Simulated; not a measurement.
Theory: DFT PBE, scalar-relativistic, plane waves, PAW. All cells share a 420 eV cutoff and Γ-centred k meshes spaced about 0.3 Å⁻¹ or finer (0.25 for metals, 2π included). No spin polarisation in the final relaxations.

Temperature and zero-point effects are left out. All come from trial cells, and lower structures may exist.

**Question.** Order these relaxed structures of Si6Ge by energy, lowest first, with the energy over the lowest of them.
A.

```cif
data_structure
_symmetry_space_group_name_H-M 'I-4'
_symmetry_Int_Tables_number 82
_cell_length_a 5.9703
_cell_length_b 5.9703
_cell_length_c 7.1449
_cell_angle_alpha 90.000
_cell_angle_beta 90.000
_cell_angle_gamma 90.000
_cell_volume 254.68
loop_
_atom_site_label
_atom_site_type_symbol
_atom_site_symmetry_multiplicity
_atom_site_Wyckoff_symbol
_atom_site_fract_x
_atom_site_fract_y
_atom_site_fract_z
_atom_site_occupancy
Si1 Si 2 c 0.00000 0.50000 0.25000 1
Si2 Si 8 g 0.26056 0.36264 0.75731 1
Si3 Si 2 b 0.00000 0.00000 0.50000 1
Ge1 Ge 2 a 0.00000 0.00000 0.00000 1
```

B.

```cif
data_structure
_symmetry_space_group_name_H-M 'Cmmm'
_symmetry_Int_Tables_number 65
_cell_length_a 4.9772
_cell_length_b 5.1041
_cell_length_c 9.0637
_cell_angle_alpha 90.000
_cell_angle_beta 90.000
_cell_angle_gamma 90.000
_cell_volume 230.25
loop_
_atom_site_label
_atom_site_type_symbol
_atom_site_symmetry_multiplicity
_atom_site_Wyckoff_symbol
_atom_site_fract_x
_atom_site_fract_y
_atom_site_fract_z
_atom_site_occupancy
Si1 Si 4 g 0.74955 0.00000 0.00000 1
Si2 Si 8 m 0.25000 0.25000 0.74003 1
Ge1 Ge 2 c 0.50000 0.00000 0.50000 1
```

C.

```cif
data_structure
_symmetry_space_group_name_H-M 'P6/mmm'
_symmetry_Int_Tables_number 191
_cell_length_a 5.2126
_cell_length_b 5.2126
_cell_length_c 4.9683
_cell_angle_alpha 90.000
_cell_angle_beta 90.000
_cell_angle_gamma 120.000
_cell_volume 116.91
loop_
_atom_site_label
_atom_site_type_symbol
_atom_site_symmetry_multiplicity
_atom_site_Wyckoff_symbol
_atom_site_fract_x
_atom_site_fract_y
_atom_site_fract_z
_atom_site_occupancy
Si1 Si 6 i 0.50000 0.50000 0.24789 1
Ge1 Ge 1 b 0.00000 0.00000 0.50000 1
```

D.

```cif
data_structure
_symmetry_space_group_name_H-M 'Cm'
_symmetry_Int_Tables_number 8
_cell_length_a 5.2128
_cell_length_b 5.4001
_cell_length_c 8.8602
_cell_angle_alpha 90.000
_cell_angle_beta 98.737
_cell_angle_gamma 90.000
_cell_volume 246.52
loop_
_atom_site_label
_atom_site_type_symbol
_atom_site_symmetry_multiplicity
_atom_site_Wyckoff_symbol
_atom_site_fract_x
_atom_site_fract_y
_atom_site_fract_z
_atom_site_occupancy
Si1 Si 4 b 0.23762 0.22229 0.02136 1
Si2 Si 2 a 0.84526 0.00000 0.81622 1
Si3 Si 4 b 0.45067 0.77953 0.61462 1
Si4 Si 2 a 0.60696 0.00000 0.21347 1
Ge1 Ge 2 a 0.05218 0.00000 0.40100 1
```

**Answer.** B (0 meV/atom), C (28 meV/atom), D (52 meV/atom), A (65 meV/atom). Forms: B Cmmm; C P6/mmm; D Cm; A I-4. Counting Si atoms around Ge (those within 1.25 times the shortest such distance or 1.15 times the sum of covalent radii; the shortest distance is added where it is long for a bond): B has Ge 8 from 2.8 Å; C has Ge 12 from 2.9 Å; D has Ge 5; A has Ge 4. Even the lowest lies +0.36 eV/atom against the elements.

The k mesh leaves some 4 meV/atom of noise in the energy of each metallic cell. With atoms moved at random, P6/mmm (by 80 meV/atom) fell into a lower structure; Cm came back. Without a clear test, and held by symmetry: Cmmm and I-4.

Some types were kept out of the candidates beforehand, so the set may lack a known form.

Cost: 8 of the runs behind this (inputs of 7 atoms; 1 unconverged or failed) lasted 14 s to 2.1 min of wall time each (median 51 s), on one thread of Intel Xeon Platinum 8488C (Sapphire Rapids). Launch command: `dft run input.yaml --threads 1 --pin off --max-ram 2560MiB --backend cpu --events-out ev --progress --plain --runs-dir out`. The hosts were shared with other jobs. The program was a development build.
